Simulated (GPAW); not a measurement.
# VW8Se18 (WSe227 V1): moments or none

Aim: find out whether VW8Se18 (WSe227 V1) carries moments when they start parallel, and what they gain.

Method: PBE; plane waves with GPAW's PAW setups, scalar-relativistic, in GPAW 26.7.0.

### Step 1. The starting structure

The cell holds 27 atoms: 1 V, 18 Se and 8 W. Its edges and angles: a = 9.846 Å, b = 9.846 Å, c = 16.340 Å, α = 90.0°, β = 90.0°, γ = 120.0°. substitutional dopants on the host's lattice, its constants typed without a cited source, atoms not relaxed. Vacuum lies along c.

### Step 2. Start 1: ferro +

Parallel moments need no larger cell; this start tests for a ferromagnetic state only.

The input, order1.py:

```python
import json
import numpy as np
from ase import Atoms
from ase.parallel import paropen, parprint
from gpaw import GPAW

atoms = Atoms(['V', 'Se', 'Se', 'W', 'Se', 'Se', 'W', 'Se', 'Se', 'W', 'Se', 'Se', 'W', 'Se', 'Se', 'W', 'Se', 'Se', 'W', 'Se', 'Se', 'W', 'Se', 'Se', 'W', 'Se', 'Se'],
    cell=[[9.846, 0.0, 0.0],
         [-4.923, 8.526886, 0.0],
         [0.0, -0.0, 16.34]],
    scaled_positions=[[0.0, 0.0, 0.5],
         [0.222222, 0.111111, 0.602203],
         [0.222222, 0.111111, 0.397797],
         [0.0, 0.333333, 0.5],
         [0.222222, 0.444444, 0.602203],
         [0.222222, 0.444444, 0.397797],
         [0.0, 0.666667, 0.5],
         [0.222222, 0.777778, 0.602203],
         [0.222222, 0.777778, 0.397797],
         [0.333333, 0.0, 0.5],
         [0.555556, 0.111111, 0.602203],
         [0.555556, 0.111111, 0.397797],
         [0.333333, 0.333333, 0.5],
         [0.555556, 0.444444, 0.602203],
         [0.555556, 0.444444, 0.397797],
         [0.333333, 0.666667, 0.5],
         [0.555556, 0.777778, 0.602203],
         [0.555556, 0.777778, 0.397797],
         [0.666667, 0.0, 0.5],
         [0.888889, 0.111111, 0.602203],
         [0.888889, 0.111111, 0.397797],
         [0.666667, 0.333333, 0.5],
         [0.888889, 0.444444, 0.602203],
         [0.888889, 0.444444, 0.397797],
         [0.666667, 0.666667, 0.5],
         [0.888889, 0.777778, 0.602203],
         [0.888889, 0.777778, 0.397797]],
    pbc=True,
    magmoms=[2.0, 0.0, 0.0, 0.0, 0.0, 0.0, 0.0, 0.0, 0.0, 0.0, 0.0, 0.0, 0.0, 0.0, 0.0, 0.0, 0.0, 0.0, 0.0, 0.0, 0.0, 0.0, 0.0, 0.0, 0.0, 0.0, 0.0])
atoms.calc = GPAW(mode={'name': 'pw', 'ecut': 450},
    xc='PBE',
    kpts={'size': (3, 3, 1), 'gamma': True},
    occupations={'name': 'fermi-dirac', 'width': 0.05},
    convergence={'density': 1e-05, 'energy': 1e-05},
    maxiter=200,
    mixer={'name': 'pulay', 'beta': 0.05, 'nmaxold': 6, 'weight': 50},
    symmetry={'tolerance': 1e-4},
    txt='order1.txt')
e = atoms.get_potential_energy(force_consistent=True)
res = {'free_energy': e, 'energy_sigma0': atoms.get_potential_energy(), 'fermi_energy': atoms.calc.get_fermi_level()}
res['moments'] = atoms.get_magnetic_moments().tolist()
res['total'] = atoms.get_magnetic_moment()
parprint('site moments (muB):', np.round(res['moments'], 3))
parprint(f"total moment: {res['total']:.3f} muB")
parprint(f'free energy: {e:.6f} eV')
atoms.calc.write('order1.gpw')
with paropen('results.json', 'w') as f:
    json.dump(res, f)
```

Command:

```console
$ OMP_NUM_THREADS=1 mpirun -n 4 gpaw python order1.py > order1.log
```

Numbers of over 12 decimals in the logs are rounded to 6 here.

Output:

```text
site moments (muB): [ 0.  0.  0. -0.  0.  0. -0.  0.  0. -0.  0.  0. -0.  0.  0.  0.  0.  0.
 -0.  0.  0.  0.  0.  0. -0.  0.  0.]
total moment: -0.000 muB
free energy: -178.988787 eV

--- order1.txt ---
Input parameters:
  mode=PW(ecut=450),
  convergence={'density': 1e-05, 'energy': 1e-05},
  kpts=MonkhorstPack(size=(3, 3, 1), gamma=True),
  maxiter=200,
  mixer=Pulay(name='pulay', nmaxold=6, beta=0.05, weight=50, sigma=0.015, g_ss=None),
  occupations=Occupations(name='fermi-dirac', width=0.05),
  symmetry=Symmetry(tolerance=0.0001),
  xc=XC(name='PBE')

Diagonalizing LCAO Hamiltonian
Converting LCAO to pw mode

                Se      Se      Se

           W      Se      Se      Se

             W  Se  Se  Se  Se  Se  Se

               V  Se   W  Se   W  Se

                    Se      Se      Se

Atoms  # Å, Bohr magnetons
|    | symbol |         x |        y |        z |    initial magnetic moments |
|----|--------|-----------|----------|----------|-----------------------------|
|  0 |      V |  0.000000 | 0.000000 | 8.170000 | ( 0.0000,  0.0000,  2.0000) |
|  1 |     Se |  1.640998 | 0.947431 | 9.839997 | ( 0.0000,  0.0000,  0.0000) |
|  2 |     Se |  1.640998 | 0.947431 | 6.500003 | ( 0.0000,  0.0000,  0.0000) |
|  3 |      W | -1.640998 | 2.842292 | 8.170000 | ( 0.0000,  0.0000,  0.0000) |
|  4 |     Se | -0.000000 | 3.789723 | 9.839997 | ( 0.0000,  0.0000,  0.0000) |
|  5 |     Se | -0.000000 | 3.789723 | 6.500003 | ( 0.0000,  0.0000,  0.0000) |
|  6 |      W | -3.282002 | 5.684594 | 8.170000 | ( 0.0000,  0.0000,  0.0000) |
|  7 |     Se | -1.641003 | 6.632024 | 9.839997 | ( 0.0000,  0.0000,  0.0000) |
|  8 |     Se | -1.641003 | 6.632024 | 6.500003 | ( 0.0000,  0.0000,  0.0000) |
|  9 |      W |  3.281997 | 0.000000 | 8.170000 | ( 0.0000,  0.0000,  0.0000) |
| 10 |     Se |  4.923005 | 0.947431 | 9.839997 | ( 0.0000,  0.0000,  0.0000) |
| 11 |     Se |  4.923005 | 0.947431 | 6.500003 | ( 0.0000,  0.0000,  0.0000) |
| 12 |      W |  1.640998 | 2.842292 | 8.170000 | ( 0.0000,  0.0000,  0.0000) |
| 13 |     Se |  3.282007 | 3.789723 | 9.839997 | ( 0.0000,  0.0000,  0.0000) |
| 14 |     Se |  3.282007 | 3.789723 | 6.500003 | ( 0.0000,  0.0000,  0.0000) |
| 15 |      W | -0.000005 | 5.684594 | 8.170000 | ( 0.0000,  0.0000,  0.0000) |
| 16 |     Se |  1.641003 | 6.632024 | 9.839997 | ( 0.0000,  0.0000,  0.0000) |
| 17 |     Se |  1.641003 | 6.632024 | 6.500003 | ( 0.0000,  0.0000,  0.0000) |
| 18 |      W |  6.564003 | 0.000000 | 8.170000 | ( 0.0000,  0.0000,  0.0000) |
| 19 |     Se |  8.205002 | 0.947431 | 9.839997 | ( 0.0000,  0.0000,  0.0000) |
| 20 |     Se |  8.205002 | 0.947431 | 6.500003 | ( 0.0000,  0.0000,  0.0000) |
| 21 |      W |  4.923005 | 2.842292 | 8.170000 | ( 0.0000,  0.0000,  0.0000) |
| 22 |     Se |  6.564003 | 3.789723 | 9.839997 | ( 0.0000,  0.0000,  0.0000) |
| 23 |     Se |  6.564003 | 3.789723 | 6.500003 | ( 0.0000,  0.0000,  0.0000) |
| 24 |      W |  3.282002 | 5.684594 | 8.170000 | ( 0.0000,  0.0000,  0.0000) |
| 25 |     Se |  4.923000 | 6.632024 | 9.839997 | ( 0.0000,  0.0000,  0.0000) |
| 26 |     Se |  4.923000 | 6.632024 | 6.500003 | ( 0.0000,  0.0000,  0.0000) |

Unit cell  # Å
| periodic |         x |         y |         z |   lengths |     angles |
|----------|-----------|-----------|-----------|-----------|------------|
|      yes |  9.846000 |  0.000000 |  0.000000 |  9.846000 |  90.000000 |
|      yes | -4.923000 |  8.526886 |  0.000000 |  9.846000 |  90.000000 |
|      yes |  0.000000 | -0.000000 | 16.340000 | 16.340000 | 120.000000 |

Number of symmetries: 12

BZ-sampling:
  Number of BZ points: 9
  Number of IBZ points: 3

  Monkhorst-Pack size: [3, 3, 1]
  Monkhorst-Pack shift: [0, 0, 0]

K-points  # in reciprocal-cell coordinates
|   |                                coordinates |     weight |
|---|--------------------------------------------|------------|
| 0 | (  0.00000000,   0.00000000,   0.00000000) | 0.11111111 |
| 1 | (  0.33333333,   0.00000000,   0.00000000) | 0.66666667 |
| 2 | (  0.33333333,   0.33333333,   0.00000000) | 0.22222222 |

Plane wave coefficients: 29763
Cutoff: 450.000000 eV

Spin-components: 2 (collinear spins)
Bands:           145
Projectors:      144
Spin-degeneracy: 1
Datatype:        complex128

Parallelization:
  kpt:    2
  domain: 2
  band:   1

Density:
  Valence electrons: 233.0
  Components: 2
  Grid points: [49 49 80]
  Charge: 0.0  # |e|

Potential:
  Grid points: [49 49 80]

species:
  V:
    name:    Vanadium
    Z:       23.0
    valence: 13
    core:    10
    charge:  0.0  # [|e|]
    compensation charges:
      type: gauss
      rc: 0.37  # [Å]
      lmax: 2
    cutoffs:
      filter: 2.14  # [Å]
      core: 0.96  # [Å]
    projectors
    | kind |    occ | energy [eV] | rcut [Å] |
    |------|--------|-------------|----------|
    |   3s |  2.000 |     -70.222 |    1.254 |
    |   4s |  2.000 |      -4.702 |    1.254 |
    |   3p |  6.000 |     -44.043 |    1.281 |
    |   4p |  0.000 |      -1.444 |    1.281 |
    |   3d |  3.000 |      -5.164 |    1.169 |
    |    d |        |      22.047 |    1.169 |

    Using partial waves for V as LCAO basis

  Se:
    name:    Selenium
    Z:       34.0
    valence: 6
    core:    28
    charge:  0.0  # [|e|]
    compensation charges:
      type: gauss
      rc: 0.27  # [Å]
      lmax: 2
    cutoffs:
      filter: 1.77  # [Å]
      core: 2.67  # [Å]
    projectors
    | kind |    occ | energy [eV] | rcut [Å] |
    |------|--------|-------------|----------|
    |   4s |  2.000 |     -17.277 |    0.847 |
    |   4p |  4.000 |      -6.512 |    1.005 |
    |    s |        |       9.935 |    0.847 |
    |    p |        |      20.699 |    1.005 |
    |    d |        |       0.000 |    0.847 |

    Using partial waves for Se as LCAO basis

  W:
    name:    Tungsten
    Z:       74.0
    valence: 14
    core:    60
    charge:  0.0  # [|e|]
    compensation charges:
      type: gauss
      rc: 0.40  # [Å]
      lmax: 2
    cutoffs:
      filter: 2.36  # [Å]
      core: 3.02  # [Å]
    projectors
    | kind |    occ | energy [eV] | rcut [Å] |
    |------|--------|-------------|----------|
    |   5s |  2.000 |     -78.830 |    1.344 |
    |   6s |  2.000 |      -5.697 |    1.344 |
    |   5p |  6.000 |     -43.233 |    1.355 |
    |   6p |  0.000 |      -1.367 |    1.355 |
    |   5d |  4.000 |      -4.494 |    1.228 |
    |    d |        |      22.717 |    1.228 |

    Using partial waves for W as LCAO basis

Reference energy: -4725857.447153  # eV

eigensolver:
  PPCG
  Converge bands: occupied
  niter=2

density mixing:
  Pulay-Mixer
  Linear mixing parameters: 0.05
  Old densities: 6
  Fourier metric: weight=50, sigma=0.015

occupation numbers:
  Fermi-Dirac:
    width: 0.0500  # eV

poisson solver:
  ecut: 3600.000000  # eV

xc functional:
  name: PBE with 2 nearest neighbor stencil

convergence criteria:
- Maximum integral of absolute [dens]ity change: 1e-05 electrons / valence electron
- Maximum [total energy] change in last 3 cyles: 1e-05 eV / valence electron
- Maximum integral of absolute [eigenst]ate change: 4e-08 eV^2 / valence electron
maximum number of iterations: 200

SCF iterations
|iter     |      energy | eigst |  dens |  magmom |
|---------|-------------|-------|-------|---------|
|iter:   1|       0s | -180.823314 | +0.27 |       |  +2.0010|
|iter:   2|      21s | -180.481861 | -1.04 | -1.15 |  +1.9336|
|iter:   3|      40s | -180.076477 | -1.85 | -1.21 |  +1.8613|
|iter:   4|      59s | -178.846048 | -1.19 | -1.25 |  +1.4128|
|iter:   5|      78s | -178.834731 | -2.23 | -1.53 |  +1.2788|
|iter:   6|      96s | -178.912607 | -2.31 | -1.62 |  +0.9646|
|iter:   7|     114s | -178.936717 | -2.89 | -1.88 |  +0.7570|
|iter:   8|     132s | -178.917774 | -3.02 | -2.15 |  +0.6951|
|iter:   9|     150s | -178.914175 | -3.41 | -2.37 |  +0.6868|
|iter:  10|     168s | -178.920189 | -4.21 | -2.45 |  +0.6439|
[... 31 iterations left out ...]
|iter:  42|     740s | -178.947469c| -6.88 | -4.40 |  +0.0124|
|iter:  43|     749s | -178.947470c| -7.46c| -4.41 |  +0.0118|
|iter:  44|     758s | -178.947470c| -7.67c| -4.49 |  +0.0109|
|iter:  45|     768s | -178.947471c| -7.48c| -4.52 |  +0.0098|
|iter:  46|     780s | -178.947471c| -7.50c| -4.61 |  +0.0081|
|iter:  47|     798s | -178.947471c| -7.15 | -4.61 |  +0.0025|
|iter:  48|     807s | -178.947471c| -8.12c| -4.76 |  +0.0023|
|iter:  49|     817s | -178.947470c| -7.68c| -4.77 |  +0.0005|
|iter:  50|     826s | -178.947470c| -7.71c| -4.96 |  +0.0002|
|iter:  51|     836s | -178.947470c| -7.83c| -5.07c|  -0.0004|

Converged in 51 steps
Energy contributions relative to reference atoms: (reference = -4725857.447153)

Energy contributions:
  Kinetic:         208.669616
  Coulomb:        -212.454150
  Zero:             -0.906807
  External:          0.000000
  Xc:             -174.214812
  Entropy:          -0.082634
  Spinorbit:         0.000000
  ----------------------------
  Free energy:    -178.988787
  Extrapolated:   -178.947470

dipole moment: (-9.747842, -106.310579, 0.001214)  # |e|*Ang

Total magnetic moment: (0.000000, 0.000000, -0.000366)

Local magnetic moments
|        x |        y |         z |
|----------|----------|-----------|
| 0.000000 | 0.000000 |  0.000138 |  # V    0
| 0.000000 | 0.000000 |  0.000012 |  # Se   1
| 0.000000 | 0.000000 |  0.000012 |  # Se   2
| 0.000000 | 0.000000 | -0.000161 |  # W    3
| 0.000000 | 0.000000 |  0.000023 |  # Se   4
| 0.000000 | 0.000000 |  0.000023 |  # Se   5
| 0.000000 | 0.000000 | -0.000161 |  # W    6
| 0.000000 | 0.000000 |  0.000023 |  # Se   7
| 0.000000 | 0.000000 |  0.000023 |  # Se   8
| 0.000000 | 0.000000 | -0.000161 |  # W    9
| 0.000000 | 0.000000 |  0.000015 |  # Se  10
| 0.000000 | 0.000000 |  0.000015 |  # Se  11
| 0.000000 | 0.000000 | -0.000161 |  # W   12
| 0.000000 | 0.000000 |  0.000015 |  # Se  13
| 0.000000 | 0.000000 |  0.000015 |  # Se  14
| 0.000000 | 0.000000 |  0.000034 |  # W   15
| 0.000000 | 0.000000 |  0.000023 |  # Se  16
| 0.000000 | 0.000000 |  0.000023 |  # Se  17
| 0.000000 | 0.000000 | -0.000161 |  # W   18
| 0.000000 | 0.000000 |  0.000012 |  # Se  19
| 0.000000 | 0.000000 |  0.000012 |  # Se  20
| 0.000000 | 0.000000 |  0.000040 |  # W   21
| 0.000000 | 0.000000 |  0.000015 |  # Se  22
| 0.000000 | 0.000000 |  0.000015 |  # Se  23
| 0.000000 | 0.000000 | -0.000161 |  # W   24
| 0.000000 | 0.000000 |  0.000012 |  # Se  25
| 0.000000 | 0.000000 |  0.000012 |  # Se  26

Fermi level: 0.073
Eigenvalues  # (at kpt = [0.000, 0.000, 0.000])
| band index |      eig [eV] | occ [0-1] |      eig [eV] | occ [0-1] |
|------------|---------------|-----------|---------------|-----------|
|          0 |       -73.684 |     1.000 |       -73.684 |     1.000 |
|        ... |               |           |               |           |
|        107 |        -1.002 |     1.000 |        -1.002 |     1.000 |
|        108 |        -0.915 |     1.000 |        -0.915 |     1.000 |
|        109 |        -0.819 |     1.000 |        -0.819 |     1.000 |
|        110 |        -0.819 |     1.000 |        -0.819 |     1.000 |
|        111 |        -0.768 |     1.000 |        -0.768 |     1.000 |
|        112 |        -0.732 |     1.000 |        -0.732 |     1.000 |
|        113 |        -0.732 |     1.000 |        -0.732 |     1.000 |
|        114 |        -0.064 |     0.939 |        -0.064 |     0.939 |
|        115 |         0.271 |     0.019 |         0.271 |     0.019 |
|        116 |         0.271 |     0.019 |         0.271 |     0.019 |
|        117 |         1.727 |     0.000 |         1.727 |     0.000 |
|        118 |         1.862 |     0.000 |         1.861 |     0.000 |
|        119 |         2.122 |     0.000 |         2.122 |     0.000 |
|        120 |         2.122 |     0.000 |         2.122 |     0.000 |
|        121 |         2.163 |     0.000 |         2.163 |     0.000 |
|        122 |         2.352 |     0.000 |         2.352 |     0.000 |
|        ... |               |           |               |           |
|        144 |         3.652 |     0.000 |         3.652 |     0.000 |

No gap
No difference between direct/indirect transitions
```

The job ended after 14 min (4 MPI ranks of Arm Neoverse V2, shared host; peak memory 2.4 GiB).

Spin moment in the augmentation sphere by element, in μB:

```tsv
element	atoms	mean	spread (r.m.s.)	least	largest
V	1	0.0001	0.0000	0.0001	0.0001
Se	18	0.0000	0.0000	0.0000	0.0000
W	8	-0.0001	0.0001	-0.0002	0.0000
```

The atoms farthest from the mean of their element:

```tsv
atom	x, y, z (Å)	spin moment in the augmentation sphere (μB)
W22	4.92, 2.84, 8.17	0.0000
W16	0.00, 5.68, 8.17	0.0000
W10	3.28, 0.00, 8.17	-0.0002
W4	-1.64, 2.84, 8.17	-0.0002
W13	1.64, 2.84, 8.17	-0.0002
W25	3.28, 5.68, 8.17	-0.0002
W19	6.56, 0.00, 8.17	-0.0002
W7	-3.28, 5.68, 8.17	-0.0002
```

Read from the output:

- final state: non-magnetic

After 51 cycles the seed has died away: no moment is left.

[end of part 1 of 2]

[Logs and program files are shortened in this print: banners, set-up blocks, solver, clock and traceback lines can be left out without a mark of their own.]

[Logs are printed without paths, hosts, clocks, repeated set-up lines and the standing remarks that a program may print on its own settings, such as how far it seeks lower states.]

[Hosts, paths, dates, database ids (printed as entryN), source tags and the programs' standing remarks are cut or masked in the printed files.]

[Where a cell is said to come from a database of computed structures, the database is the Materials Project.]
